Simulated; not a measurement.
All numbers below come from an electronic-structure code, DFT PBE, scalar-relativistic, plane waves, PAW. Settings: cutoff 420 eV, Γ-centred meshes spaced at most about 0.3 Å⁻¹ (2π included), Gaussian smearing. No spin polarisation.

Temperature and zero-point effects are left out.

Two forms of In2Hg2IBr3 were relaxed alike.

A.

```yaml
crystal:
  lattice:
    - [4.35709, 2.51557, 7.99424]
    - [-4.35709, 2.51557, 7.99424]
    - [0.00000, -5.03114, 7.99424]
  atoms:
    - { symbol: In, position: [0.87807, 0.87807, 0.87807] }
    - { symbol: In, position: [0.12193, 0.12193, 0.12193] }
    - { symbol: Hg, position: [0.66570, 0.66570, 0.66570] }
    - { symbol: Hg, position: [0.33430, 0.33430, 0.33430] }
    - { symbol: I, position: [0.00000, 0.00000, 0.00000] }
    - { symbol: Br, position: [0.00000, 0.00000, 0.50000] }
    - { symbol: Br, position: [0.50000, 0.00000, 0.00000] }
    - { symbol: Br, position: [0.00000, 0.50000, 0.00000] }
```

B.

```yaml
crystal:
  lattice:
    - [0.00000, 7.62746, 6.03998]
    - [3.49172, 0.00000, 6.03998]
    - [3.49172, 7.62746, 0.00000]
  atoms:
    - { symbol: In, position: [0.22759, 0.22759, 0.27241] }
    - { symbol: In, position: [0.72759, 0.72759, 0.77241] }
    - { symbol: Hg, position: [0.67471, 0.29237, 0.32529] }
    - { symbol: Hg, position: [0.29237, 0.67471, 0.70763] }
    - { symbol: I, position: [0.15498, 0.15498, 0.84502] }
    - { symbol: Br, position: [0.75173, 0.33651, 0.66349] }
    - { symbol: Br, position: [0.33651, 0.75173, 0.24827] }
    - { symbol: Br, position: [0.83452, 0.83452, 0.16548] }
```

Question: Which would you expect to be lower, and how large is the difference?

Answer: A is lower, by 37 meV/atom. A has space group R-3m (No. 166), 65.7 Å³/atom and a gap of 0.29 eV on its mesh; B has space group Fmm2 (No. 42), 40.2 Å³/atom and a gap of 1.51 eV. The shortest distance is 2.73 Å (In–Br) in A and 2.67 Å (Hg–Hg) in B. In A, around In lie 3 Br at 2.73 Å, 1 I at 2.92 Å and 1 Hg at 5.09 Å; Hg is surrounded by 3 Br at 4.74 Å, 3 I at 5.03 Å, 3 Hg at 5.03 Å and 1 In at 5.09 Å (long against the sum of covalent radii); I has 2 In at 2.92 Å, 6 Br at 4.72 Å and 6 Hg at 5.03 Å; around Br lie 2 In at 2.73 Å, 4 Br at 4.36 Å, 2 I at 4.72 Å and 2 Hg at 4.74 Å. In B, around In lie 2 Br at 2.89 Å and 2 In at 3.49 Å; Hg has 1 Hg at 2.67 Å, 1 Br at 2.81 Å, 1 I at 2.99 Å and 2 Br at 3.51 Å; around I lie 2 Hg at 2.99 Å; Br on a site of symmetry m is surrounded by 2 In at 2.89 Å and 2 Hg at 3.51 Å; 1 more site not described. Both come from invented guesses.

No dispersion correction is applied, so the spacing and binding between layers, chains or molecules are poorly described (Fmm2), and this can change margins and order among such cells. Spin–orbit coupling, which can matter for Hg and I, is left out. Kohn–Sham gaps at this level usually fall short of measured ones. The missing spin–orbit coupling can work the other way here. Hg atoms have no neighbour within bonding distance in R-3m, so such a cell has in effect fallen apart. Cells relaxed within their symmetry can be saddle points.
